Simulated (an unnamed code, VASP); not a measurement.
**Cross-check of Si14C13 (Si_C) between VASP and the unnamed code**

One calculation is typed for both programs; each brings its own data sets. How far apart do they land? The cell is taken from a series of runs on this material, whose earlier steps may have relaxed, scaled, displaced or heated it; both programs get it as it stands.

Main program and level: unnamed code; plane waves, with VASP 6.6.1 beside it; r2SCAN.

### 1. Starting point

The cell holds 54 atoms: 28 Si and 26 C. Cell: a = 9.242 Å, b = 9.242 Å, c = 9.242 Å, α = 60.0°, β = 60.0°, γ = 60.0°. It derives from SiC (SiC (F-43m)). Nearest the centre at fractional (0.417, 0.417, 0.417): Si15 at 0.02 Å, Si14 at 2.14 Å, Si18 at 2.15 Å, Si24 at 2.16 Å, Si16 at 2.16 Å, C36 at 3.11 Å, C49 at 3.11 Å, C43 at 3.12 Å. The cell carries charge +1.

As a file:

```xyz
54
Lattice="0.0000 6.5348 6.5348 6.5348 0.0000 6.5348 6.5348 6.5348 0.0000" Properties=species:S:1:pos:R:3 pbc="T T T"
Si    6.5356    0.0067    6.5291
Si    8.7167    2.1882    6.5406
Si   10.8963    4.3676    6.5307
Si    2.1819    0.0146    2.1761
Si    4.3623    2.1887    2.1765
Si    6.5342   10.8982    8.6993
Si    4.3606    0.0090    4.3550
Si    6.5321    8.7119   10.8852
Si    8.7293   10.9040   10.8891
Si    6.5414    2.1882    8.7109
Si    8.7175    4.3683    8.7112
Si   10.8918    6.5410    8.6995
Si    2.1827    2.1886    4.3558
Si    4.2088    4.2153    4.2031
Si    5.4454    5.4448    5.4231
Si    6.6928    6.7051    4.2080
Si    4.3556    2.1777    6.5276
Si    6.6901    4.2225    6.6997
Si    8.7272    6.5463    6.5316
Si    6.5385    4.3663   10.8894
Si    8.7063    6.5374   10.8843
Si   10.8981    8.7367   10.8877
Si    2.1718    4.3610    6.5262
Si    4.2170    6.7009    6.6984
Si    6.5411    8.7346    6.5310
Si   10.8955   10.8997    8.7270
Si    6.5401    6.5446    8.7249
Si    8.7165    8.7227    8.7107
C     1.0922    1.0977    1.0847
C     3.2698    3.2749    1.0853
C     5.4486    5.4550    1.0857
C     3.2697    1.0985    3.2613
C     5.4553    3.2385    3.2255
C     7.6583    5.4447    3.2323
C     5.4481    1.0984    5.4429
C     7.6527    3.2508    5.4314
C     9.8058    5.4562    5.4436
C     1.0932    3.2748    3.2613
C     3.2331    5.4605    3.2255
C     5.4382    7.6666    3.2307
C     3.2331    3.2386    5.4471
C     7.6617    7.6683    5.4497
C     5.4363    3.2467    7.6525
C     7.6597    5.4647    7.6548
C     9.8047    7.6351    7.6226
C     1.0927    5.4542    5.4426
C     3.2474    7.6572    5.4301
C     5.4502    9.8125    5.4433
C     3.2446    5.4415    7.6489
C     5.4603    7.6648    7.6533
C     7.6292    9.8117    7.6227
C     5.4497    5.4554    9.8014
C     7.6294    7.6353    9.8013
C     9.8038    9.8111    9.8013
```

### 2. The unnamed code: single point, r2SCAN

The unnamed code runs on its default PAW (the set named soft_2) files.

A single point takes one fixed geometry, so differences don't come from the geometry; what else differs is listed under the comparison.

Contents of input.yaml:

```yaml
crystal:
  checkpoint: "../qp1_M1.relax.run"
  host: checkpoint
total_charge: 1
basis:
  ecutwfc: 500
  xc_grid: 2
hamiltonian:
  xc: r2scan
kpoints:
  mp_grid: { grid: [2, 2, 2], shift: [0.5, 0.5, 0.5] }
magnetization:
  spin_polarized: true
  initial_magnetization: 1
  spin_locking: { lock_magnetization: hard }
scf:
  occupations: { method: fixed }
  max_iter: 100
output:
  forces: true
  eigenvalues: true
  charged_corrections:
    epsilon: 7.01
    static_epsilon: 10.34
    defect_position: [0.416667, 0.416667, 0.416667]
  eigenstates: { localisation: true }
  populations: true
  efg: {}
  band_densities: [{ bands: [v1, v1] }, { bands: [c1, c1] }]
  write_density: true
  write_potential: true
  volumetric_format: npy
  elf: true
checkpoint:
  read: "../qp1_M1.relax.run"
  write: "../qp1_M1.point.run"
  compress: false
  write_wavefunctions: false
  write_every: 100000
```

Launch:

```bash
$ dft run input.yaml --threads 4 --pin off --max-ram 7536MiB --backend cpu --events-out ev --progress --plain --runs-dir out
```

Numbers of over 12 decimals in the logs are rounded to 6 here.

Output:

```text
Warning: This run holds its total moment fixed (magnetization.spin_locking.lock_magnetization: hard) and mixes its density by anderson or broyden (scf.mixing.algorithm, typed or taken by auto). Slabs with a fixed moment have converged under broyden above another state at the same moment, at the default mixing steps and at smaller ones, and under scf.lower_state_search: standard, light or off a state that such a mixer [...]
crystal.checkpoint: the structure is that of <dir>, a `relax` run, at its step 6: its result, under r2scan at a charge of 1 e; 54 atoms read, 0 with a starting moment; crystal.structure_sha256 for this input is
Engine: dft, aarch64-unknown-linux-gnu
Pseudopotentials: kind: paw
Pseudopotential: Si, paw, valence charge 4, recommended cutoff 500 eV (meta_gga), Si.paw
Pseudopotential: C, paw, valence charge 4, recommended cutoff 500 eV (meta_gga), C.paw
Functional definition: r2SCAN
  parameter k0 = 0.174
  parameter k1 = 0.065
  parameter a1 = 4.9479
  exchange = r2scan_x(k0 = k0, k1 = k1, a1 = a1)
  correlation = r2scan_c
Crystal: 54 atoms, lattice volume = 558.130 Å³
Basis set: ecut = 500 eV, 14163 PW (Γ), exchange–correlation on 144×144×144 points (8 copies of the dense FFT grid, shifted against one another)
Bands: 162, of which v1, the nominal top of the filled ones, is band 108 counted from 1 (107 counted from 0)
Symmetry: 1 space group operations
Space group: P1 (ITA 1), of the structure as read, at distance tolerance 8.2e-5 Å
Magnetic group: BNS 1.1 (UNI 1), of the structure as read, at distance tolerance 8.2e-5 Å
k-points: 4 of 8 (time reversal used)
Non-local potential: Si, projectors of the file, l = 0: 2, l = 1: 2, l = 2: 2
Non-local potential: C, projectors of the file, l = 0: 2, l = 1: 2, l = 2: 1
PAW form: soft (Blöchl's): semilocal exchange-correlation on the pseudo side does not see the compensation charge
PAW frozen core: Si, regenerated for the run's functional (the file was generated under x = pbe(κ = 0.804, μ = 0.219515), c = pbe(β = 0.066725))
PAW frozen core: C, regenerated for the run's functional (the file was generated under x = pbe(κ = 0.804, μ = 0.219515), c = pbe(β = 0.066725))
PAW one-centre angular grid: Si, 302 points (default); XC on 160 Gauss nodes
PAW one-centre angular grid: C, 302 points (default); XC on 239 of its mesh's 2573 points in the sphere
Initial density: read from a saved state, or passed on in memory by an earlier SCF of this step, an earlier step, the calling program or the single point that the run made first
Stability of the state it starts from, as read at its close in the collinear treatment: not read, because the mixer in use, unlike msr1, does not test its closes by its own steps (another_mixer); its run was given moments
Starting moments: Σ|m| = 1 μB on 54 of 54 sites; this step starts from the density that it was given
Initial wavefunctions: those read from a saved state, or passed on in memory by an earlier step or the calling program
Functional: x = r2scan, c = r2scan; τ floored in thin density (d = 2e-4 eV/Å³)
SCF iter   1: F=—  HF=-24458.651048 eV  |F-HF|=—  |Δ(HF+E_count)|=         —  Δρ=2.95e-7 (↑2.66e-7 ↓2.95e-7)  dr2=1.92e-9  dr2_τ=5.66e-12  dr2_m=6.30e-12  M=1.000 μB ∫|m|=1.106 μB  β_m=1.20  ethr=2.84e-12  ⟨swp⟩=3.0  Hψ=3046  notcnv=0
preconditioner: auto → Resta (q_TF=auto, 2.327 Å⁻¹)  ε∞=4.3  [insulator: Δε(μ)=0.110 eV  Ē_g=12.669 eV  n_scr=112 (ndim 8)  ℏωp=23.0 eV  f_vac=0.000  ε∞_Penn≈4.3]
spin=Collinear: Resta preconditioning applied to the charge; magnetization (m = ρ↑ − ρ↓) channel mixes plain (no charge-response kernel on spin).
SCF iter   2: F=-24458.651048 eV  HF=-24458.651048 eV  |F-HF|=7.64e-11  |Δ(HF+E_count)|=  1.13e-10  Δρ=2.04e-7 (↑2.04e-7 ↓2.04e-7)  dr2=9.01e-10  dr2_τ=3.21e-12  dr2_m=4.36e-13  M=1.000 μB ∫|m|=1.106 μB  ethr=1.00e-12  ⟨swp⟩=6.0  Hψ=5343  notcnv=0
SCF 1 converged in 2 iterations: F = -24458.651048 eV  dr2 = 9.01e-10
  greatest PAW one-centre occupation: 0.714 electrons in one spin orbital (limit 2), on the Si atom at site 27 (counted from 0), in its partial waves of l = 0
this state was not tested for a lower state beside it, because the mixer in use, unlike msr1, does not test its closes by its own steps (another_mixer; see scf.mixing.algorithm and scf.lower_state_search)
SCF converged after 2 iterations
Magnetization: 1.0000 μB (108.0000 up, 107.0000 down)
Absolute magnetization: 1.1083 μB (∫|ρ↑−ρ↓|, with the PAW one-centre terms)
[...]
F (periodic)     = -24458.651048  (uncorrected; the corrections below are reported, never added to it)
  E_corr1          = +0.360301  (monopole, q²α_M/2εL)
  F Makov-Payne    = n/a  (the rows are of the electrons' constant alone; dft place-levels tells what screens the charge)
  no potential alignment in this run, which stands beside a crystal: run the host's input off dft write-host-input, and read the two finished runs by dft place-levels (neither reads a slab, a wire or a sheet, whose cell leaves a vacuum)
--- Band table (eV; the first three rows and the last of 8) ---
  k-point 0 ↑: bands = [... 104 lower, 9.1446, 9.4602, 9.8697, 9.9118, 12.2039, 12.2840, 12.2975, 13.0349, ... 50 higher]
  k-point 1 ↑: bands = [... 104 lower, 8.9965, 9.0079, 9.6183, 9.7104, 11.6689, 12.8854, 12.9358, 13.3969, ... 50 higher]
  k-point 2 ↑: bands = [... 104 lower, 8.9941, 9.0018, 9.6157, 9.7360, 11.6655, 12.8820, 12.9416, 13.3951, ... 50 higher]
  k-point 3 ↓: bands = [... 104 lower, 9.0505, 9.1842, 9.7022, 9.9936, 11.6873, 12.9090, 12.9727, 13.4144, ... 50 higher]
--- Löwdin populations: 54 sites ---
  site symbol       q [e]    m [muB]
     0     Si      2.8824    -0.0002
     1      C      5.0155     0.0047
     2     Si      2.8851     0.0021
     3      C      5.0144     0.0087
     4     Si      2.8830     0.0000
     5      C      5.0128     0.0017
     6     Si      2.8810     0.0025
     7      C      5.0147     0.0084
     8     Si      2.8759     0.0028
     9      C      5.0089     0.0190
    10     Si      2.8705    -0.0029
    11      C      4.9921     0.0664
    12     Si      2.8832     0.0001
    13      C      5.0129     0.0017
    14     Si      2.8708    -0.0034
    15      C      4.9841     0.0872
    16     Si      2.8711    -0.0045
    17      C      5.0132     0.0018
    18     Si      2.8784     0.0028
    19      C      5.0149     0.0082
    20     Si      2.8756     0.0020
    21      C      5.0101     0.0163
    22     Si      2.8703    -0.0024
    23      C      4.9973     0.0544
[...]
46     Si      2.8699    -0.0012
    47      C      5.0091     0.0069
    48     Si      2.8705    -0.0043
    49      C      5.0135     0.0018
    50     Si      2.8701    -0.0017
    51      C      5.0090     0.0072
    52     Si      2.8801    -0.0010
    53      C      5.0108     0.0040
  spilling = 0.010447 (of n_electrons = 215.000000)
--- Band densities, each state counted as filled ---
  window                                       electrons  max residual (eV)  cut levels
  bands: [v1, v1]                    1.000000 + 1.000000             5.5e-6           0
  bands: [c1, c1]                    1.000000 + 1.000000             3.5e-6           0
```

Run time: 58 s. Hardware: 4 threads of Arm Neoverse V1, shared host; peak memory 2.7 GiB.

### 3. VASP: single point, r2SCAN

The same cell, functional and mesh now go to VASP, with its own data sets.

Lines of VASP's logs that name or quote its potential files are left out.

Contents of INCAR:

```
SYSTEM = Si14C13
PREC = Accurate
ENCUT = 580
EDIFF = 1E-06
NELM = 200
ISMEAR = 0
SIGMA = 0.01
LREAL = Auto
ALGO = Normal
METAGGA = R2SCAN
LASPH = .TRUE.
NELECT = 215
NBANDS = 152
ISPIN = 2
MAGMOM = -0 0.01 0 0.01 0 -0 0 -0 -0 0 0 -0 0 -0 0.11 0.01 -0 0.02 0 0 -0 -0 -0 0.02 0 -0 0 0 0 0.01 0 0.01 0.01 0.04 0 0.06 0 0.01 0.01 0.04 0.01 0.01 0.04 0.02 0 0 0.06 0 0.05 0.02 0 0 0 0
LORBIT = 11
LWAVE = .FALSE.
LCHARG = .FALSE.
ISIF = 2
ISYM = 0
NUPDOWN = 1
GGA_COMPAT = .FALSE.
LMIXTAU = .TRUE.
KPAR = 4
```

Contents of POSCAR:

```
Si14C13
1.0
    0.0000000000      6.5348422423      6.5348422423
    6.5348422423      0.0000000000      6.5348422423
    6.5348422423      6.5348422423      0.0000000000
Si C
28 26
Direct
    0.0000111813      0.9991136072      0.0010086458
    0.0009226581      0.9999525122      0.3339250146
    0.0001526763      0.9992073716      0.6682030786
    0.0006745129      0.3323228620      0.0015636066
    0.0002217350      0.3328392637      0.3347043446
    0.9995058358      0.3317128566      0.6681952441
    0.0002649585      0.6661686834      0.0011144942
    0.9996464094      0.6660779071      0.3334958808
    0.9995582650      0.6667624809      0.6690419737
    0.3334188370      0.9995711276      0.0014280634
    0.3337434089      0.9992900164      0.3347191634
    0.3327346727      0.9985186407      0.6682127052
    0.3337321988      0.3328162733      0.0011866154
    0.3220888731      0.3211000930      0.3229559290
    0.4148866027      0.4149887370      0.4183048959
    0.3229108286      0.3210275166      0.7031456502
    0.3328087740      0.6660788235      0.0004396465
    0.3238084902      0.7014201966      0.3223451834
    0.3328865920      0.6666148939      0.6688715124
    0.6669793198      0.9993809205      0.0011761718
    0.6668432184      0.9987425464      0.3335497818
    0.6676744216      0.9984211388      0.6692696237
    0.6668324345      0.3318413205      0.0005062222
    0.7025624113      0.3224620872      0.3228462617
    0.6675327904      0.3318758839      0.6690888010
    0.6680510042      0.6674039659      0.9998870584
    0.6679067274      0.6672235642      0.3335870617
    0.6669466561      0.6660120066      0.6678446985
    0.0834177227      0.0825759270      0.0845544287
    0.0834309769      0.0826529886      0.4177127405
    0.0835580427      0.0825877280      0.7511935489
    0.0834109853      0.4156593005      0.0846905139
    0.0771838160      0.4163982490      0.4183965038
    0.0779390171      0.4166789112      0.7552362530
    0.0836397440      0.7492609661      0.0844458540
    0.0787626945      0.7523761611      0.4186900562
    0.0837082852      0.7493089958      0.7512355097
    0.4164502227      0.0826069787      0.0846781408
    0.4172179457      0.0763632574      0.4183856738
    0.4176845405      0.0766885821      0.7555016445
    0.4171934554      0.4163603874      0.0783893757
    0.4174755395      0.4164732327      0.7559680376
    0.4179770858      0.7530494317      0.0788446219
    0.4177431151      0.7536451913      0.4184915336
    0.4172290919      0.7492325180      0.7511333136
    0.7501351206      0.0827190779      0.0844977650
    0.7528810781      0.0780683274      0.4188728068
    0.7502575849      0.0827075942      0.7513117525
    0.7533303963      0.4171507837      0.0793592372
    0.7542502575      0.4169038944      0.4186592603
    0.7502275864      0.4162482611      0.7512139088
    0.7503705979      0.7494958797      0.0844497298
    0.7503815308      0.7494714526      0.4180240011
    0.7504827480      0.7493645400      0.7508765179
```

Contents of KPOINTS:

```
Points of the shifted mesh
8
Reciprocal
 0.2500000000  0.2500000000  0.2500000000 1
 0.2500000000  0.2500000000  0.7500000000 1
 0.2500000000  0.7500000000  0.2500000000 1
 0.2500000000  0.7500000000  0.7500000000 1
 0.7500000000  0.2500000000  0.2500000000 1
 0.7500000000  0.2500000000  0.7500000000 1
 0.7500000000  0.7500000000  0.2500000000 1
 0.7500000000  0.7500000000  0.7500000000 1
```

PAW data sets: Si and C (PBE family, release 64).

Launch:

```bash
$ mpirun -np 8 vasp_std
```

Output:

```text
[banner, memory and clock lines left out]
running    8 mpi-ranks, on    1 nodes
[...]
|                                                                             |
|           W    W    AA    RRRRR   N    N  II  N    N   GGGG   !!!           |
|           W    W   A  A   R    R  NN   N  II  NN   N  G    G  !!!           |
|           W    W  A    A  R    R  N N  N  II  N N  N  G       !!!           |
|           W WW W  AAAAAA  RRRRR   N  N N  II  N  N N  G  GGG   !            |
|           WW  WW  A    A  R   R   N   NN  II  N   NN  G    G                |
|           W    W  A    A  R    R  N    N  II  N    N   GGGG   !!!           |
|                                                                             |
|     For optimal performance we recommend to set                             |
|       NCORE = 2 up to number-of-cores-per-socket                            |
|     NCORE specifies how many cores store one orbital (NPAR=cpu/NCORE).      |
|     This setting can greatly improve the performance of VASP for DFT.       |
[...]
DAV:   5    -0.602773045642E+03   -0.36133E-01   -0.36093E-01  5984   0.136E+00BRMIX: very serious problems
 the old and the new charge density differ
 old charge density:   216.00000 new  215.00000
BRMIX: very serious problems
 the old and the new charge density differ
 old charge density:   216.00000 new  215.00000
BRMIX: very serious problems
 the old and the new charge density differ
 old charge density:   216.00000 new  215.00000
BRMIX: very serious problems
 the old and the new charge density differ
 old charge density:   216.00000 new  215.00000
    0.481E+01
DAV:   6    -0.543777872507E+03    0.58995E+02   -0.13794E+02  5464   0.226E+01    0.279E+01
DAV:   7    -0.517529057865E+03    0.26249E+02   -0.10594E+01  5560   0.803E+00    0.114E+01
DAV:   8    -0.521101546686E+03   -0.35725E+01   -0.12443E+01  5632   0.844E+00    0.645E+00
DAV:   9    -0.523152258511E+03   -0.20507E+01   -0.22505E+00  5496   0.435E+00    0.279E+00
[...]
DAV:  18    -0.524635240550E+03   -0.11894E-04   -0.84466E-06  5376   0.914E-03    0.340E-03
DAV:  19    -0.524635239517E+03    0.10331E-05   -0.77485E-07  3280   0.310E-03    0.189E-03
DAV:  20    -0.524635239717E+03   -0.20019E-06   -0.30876E-07  3200   0.221E-03
   1 F= -.52463524E+03 E0= -.52463523E+03  d E =-.148771E-04  mag=     1.0000
```

Parts of OUTCAR (step 3):

```text
  FREE ENERGIE OF THE ION-ELECTRON SYSTEM (eV)
  ---------------------------------------------------
  free  energy   TOTEN  =      -524.6352397170 eV

  energy  without entropy=     -524.6352248400  energy(sigma->0) =     -524.63523228

 magnetization (x)
# of ion       s       p       d       tot
------------------------------------------
    1       -0.000  -0.000   0.000  -0.000
    2       -0.001   0.008   0.000   0.007
    3       -0.000   0.000   0.000   0.000
    4       -0.001   0.008   0.000   0.007
    5       -0.000   0.004   0.000   0.004
    6       -0.000  -0.001   0.000  -0.002
    7       -0.000   0.000   0.000   0.000
    8       -0.000  -0.001   0.000  -0.002
    9       -0.001  -0.002   0.000  -0.003
   10       -0.000   0.005   0.000   0.005
   11       -0.000   0.003   0.000   0.003
   12       -0.000  -0.000   0.000  -0.001
   13       -0.000   0.003   0.000   0.003
[...]
--------------------------------------------------
tot          0.018   0.575   0.000   0.593
```

The cell is charged against a uniform background. SCAN-type functionals tend to overstate the moments of itinerant magnets.

### 4. Comparison

Known differences besides the potentials themselves: VASP starts from the moments at which the unnamed code ended; VASP keeps PBE cores, the unnamed code makes them for the functional; fixed occupations in the unnamed code, narrow Gaussian smearing in VASP; the cutoff is 500 eV in the unnamed code and 580 eV in VASP (PREC = Accurate, projectors in real space); site moments are counted in spheres of each program's own size. Total energies have different zeros and are not compared.

The two programs side by side:

```csv
quantity,unnamed code,VASP,difference
"total moment, fixed by the input (μB)",1.00,1.00,0.00
moment on Si15 (μB),0.11,0.14,-0.03
moment on C47 (μB),0.06,0.06,0.00
moment on C36 (μB),0.06,0.05,+0.01
moment on C49 (μB),0.05,0.05,-0.01
moment on C34 (μB),0.04,0.05,-0.01
```

Forces on 7 of the 54 atoms, those with the largest forces and the largest differences (eV/Å; atoms numbered as in POSCAR):

```csv
atom,"unnamed code x, y, z","VASP x, y, z"
Si4,"-0.001, 0.001, 0.001","0.016, 0.145, -0.036"
Si10,"0.003, 0.000, -0.001","-0.089, 0.032, -0.027"
Si15,"0.000, 0.006, 0.006","-0.010, -0.116, 0.127"
Si16,"0.001, -0.002, 0.000","-0.033, 0.170, -0.043"
Si18,"0.000, -0.001, 0.001","-0.097, 0.053, -0.081"
Si24,"0.003, -0.005, -0.004","0.056, 0.092, -0.088"
C34,"0.001, 0.000, 0.000","-0.060, -0.072, 0.067"
```

The forces differ by 35 meV/Å r.m.s., where the r.m.s. force is 0.002 eV/Å in the unnamed code and 0.035 eV/Å in VASP: the atoms lie near their places of rest in the unnamed code, so a percentage would say little (all taken over all components). The cell carries a charge of +1 e against a uniform background, so its pressure also hangs on how the neutralising background is counted, and in a defect's cell a gap may be the spacing between its levels.

### 5. What came out

```
r.m.s. force difference (single point, r2SCAN) : 35 meV/Å
```

**Reading.** The r.m.s. force difference is 35 meV/Å (single point, r2SCAN), beyond the 12 meV/Å picked in this series as the mark of a large difference. What causes the difference of the single point, r2SCAN pair stays open here. How closely two codes agree says nothing of how well the functional describes the real material.

[Lines on the potential files, build, host, timing and source positions are cut from VASP's logs without a mark.]

[Logs are printed without paths, hosts, clocks, repeated set-up lines and the standing remarks that a program may print on its own settings, such as how far it seeks lower states.]

[Hosts, paths, dates, database ids (printed as entryN), source tags and the programs' standing remarks are cut or masked in the printed files.]

[VASP runs that did not converge can be left out without a line of their own.]
